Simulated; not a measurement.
All numbers below come from DFT PBE, scalar-relativistic, plane waves, PAW. Settings: cutoff 420 eV, Γ-centred meshes spaced at most about 0.3 Å⁻¹ (2π included), Gaussian smearing. No spin polarisation.

Each guess is relaxed in cell and atoms at zero pressure, on a coarse mesh first where it starts far from rest and then on a converged one. The steps can't lower the symmetry of the start, but it can rise. Energies are static (0 K, no zero-point motion).

Two unrelaxed guesses for Sn₄SeS₃:

A.

Space group R-3m:H (No. 166). a = 4.212 Å, b = 4.212 Å, c = 41.270 Å, α = 90.00°, β = 90.00°, γ = 120.00°
```tsv
atom	site	symmetry	x	y	z
Sn	6c	3m	0.3333	0.6667	0.2917
Sn	6c	3m	0.6667	0.3333	0.2083
Se	3a	-3m	0.0000	0.0000	0.0000
S	6c	3m	0.0000	0.0000	0.2500
S	3b	-3m	0.3333	0.6667	0.1667
```

B.

Space group I4/mmm (No. 139). a = 5.957 Å, b = 5.957 Å, c = 11.914 Å, α = 90.00°, β = 90.00°, γ = 90.00°
| atom | site | symmetry | x | y | z |
| --- | --- | --- | --- | --- | --- |
| Sn | 4e | 4mm | 0.0000 | 0.0000 | 0.2500 |
| Sn | 4c | mmm. | 0.5000 | 0.0000 | 0.0000 |
| Se | 2b | 4/mmm | 0.5000 | 0.5000 | 0.0000 |
| S | 2a | 4/mmm | 0.0000 | 0.0000 | 0.0000 |
| S | 4d | -4m2 | 0.0000 | 0.5000 | 0.2500 |

Question: Where do they end, and which end is lower?

Answer: A ends lower, by 5 meV/atom. A: R-3m at 26.4 Å³/atom → R-3m at 25.7 Å³/atom; B: I4/mmm at 26.4 Å³/atom → I4/mmm at 25.8 Å³/atom. Counting S or Se atoms around Sn (for each partner element, those within 1.25 times its shortest distance or 1.15 times the sum of covalent radii, where it is the nearest in units of that sum or under 1.3; the shortest distance is added where it exceeds 1.18 times the sum of covalent radii; a slash parts the counts of unlike sites), the end of A has Sn 6/6 from 2.9 Å and the end of B has Sn 6. End of A. Conventional cell: a = 4.175 Å, c = 40.879 Å. Around Sn on its first site lie 3 S at 2.93 Å and 3 Se at 3.01 Å; Se is surrounded by 6 Sn at 3.01 Å; S on a site of symmetry 3m has 6 Sn at 2.93 Å; 2 more sites not described. End of B. Conventional cell: a = 5.908 Å, c = 11.805 Å. Sn on a site of symmetry 4mm has 5 S at 2.88–2.95 Å and 1 Se at 3.02 Å; Se has 6 Sn at 2.95–3.02 Å; S on a site of symmetry 4/mmm is surrounded by 6 Sn at 2.88–2.95 Å; 2 more sites not described.

Ends held by symmetry can be saddle points. Neither end is the lowest form computed: that has space group Pm (No. 6) and lies 34 meV/atom below the better end. Some structure types and database cells were kept out of the candidates from the start, so a known form may be missing.
